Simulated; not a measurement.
Here is an unrelaxed guess for YAl2F6.

```cif
data_structure
_symmetry_space_group_name_H-M 'P 1'
_symmetry_Int_Tables_number 1
_cell_length_a 4.9410
_cell_length_b 4.9410
_cell_length_c 9.2755
_cell_angle_alpha 90.000
_cell_angle_beta 90.000
_cell_angle_gamma 120.000
_cell_volume 196.11
loop_
_atom_site_label
_atom_site_type_symbol
_atom_site_fract_x
_atom_site_fract_y
_atom_site_fract_z
_atom_site_occupancy
Y1 Y 0.33333 0.66667 0.75000 1
Y2 Y 0.66667 0.33333 0.25000 1
Al1 Al 0.66667 0.33333 0.75000 1
Al2 Al 0.33333 0.66667 0.25000 1
Al3 Al 0.00000 0.00000 0.00000 1
Al4 Al 0.00000 0.00000 0.50000 1
F1 F 0.33323 0.16662 0.87500 1
F2 F 0.83338 0.16662 0.87500 1
F3 F 0.83338 0.66677 0.87500 1
F4 F 0.33323 0.16662 0.62500 1
F5 F 0.83338 0.16662 0.62500 1
F6 F 0.83338 0.66677 0.62500 1
F7 F 0.16662 0.33323 0.12500 1
F8 F 0.16662 0.83338 0.12500 1
F9 F 0.66677 0.83338 0.12500 1
F10 F 0.16662 0.33323 0.37500 1
F11 F 0.16662 0.83338 0.37500 1
F12 F 0.66677 0.83338 0.37500 1
```

Theory: DFT PBE, scalar-relativistic, plane waves, PAW. Cutoff 420 eV; k points 6×6×2 on the computed 18-atom cell (Γ-centred); Gaussian smearing, width 0.10 eV; collinear spin from starting moments 0.0 0.0 0.0 0.0 0.0 0.0 1.0 1.0 1.0 1.0 1.0 1.0 1.0 1.0 1.0 1.0 1.0 1.0 μB.

Energies over the elements count from the elements' standard structures at the same level (F₂ as a molecule), with no fitted energy shifts.

Task: What does a single point on this coarse mesh give?

Result: The pressure is 26.7 GPa (the mean over three directions, positive in compression), the largest force is 1.75 eV/Å, and the energy is −2.20 eV/atom against the elements. The shortest distance is 1.84 Å.

Task: Is it a good guess?

Result: A rough one: relaxing gains about 0.37 eV/atom (the start's value is from the coarse mesh, so the gain is rough) in 15 ionic steps and ends at −2.57 eV/atom on the finer mesh. The symmetry stays P6_3/mmc (No. 194). The volume per atom grows by 33.4 %, from 10.9 to 14.5 Å³. The shortest distance goes from 1.84 Å (Al–F) to 1.83 Å (Al–F). Conventional cell: a = 5.337 Å, c = 10.607 Å. Around Y lie 3 Al at 3.08 Å and 12 F at 3.10 Å; around Al on a site of symmetry -6m2 lie 6 F at 2.25 Å and 3 Y at 3.08 Å; F is surrounded by 1 Al at 1.83 Å, 1 Al at 2.25 Å, 4 F at 2.55–2.61 Å, 2 F at 2.78 Å and 2 Y at 3.10 Å; 1 more site not described.

The last run used collinear spin, a 12×12×4 mesh (in the run's order of axes) for its 18-atom cell and Gaussian smearing of 0.10 eV. Another magnetic order may lie lower. The relaxation can't lower the symmetry of the start, and the grade says only how near the guess is to its own end. Symmetry constrained the relaxation, so the result can be a saddle point.

Wall-clock times with 18 atoms in the input, where recorded: PBE single point, 53 s; PBE cell relaxation (2 runs), 8.1 to 13 min each. They ran on one thread of Arm Neoverse V1. Launch command: `dft run input.yaml --threads 1 --pin off --max-ram 2560MiB --backend cpu --events-out ev --progress --plain --runs-dir out`. Each time covers all that its run computed. The hosts were shared, so the times are rough. The program was a development build.
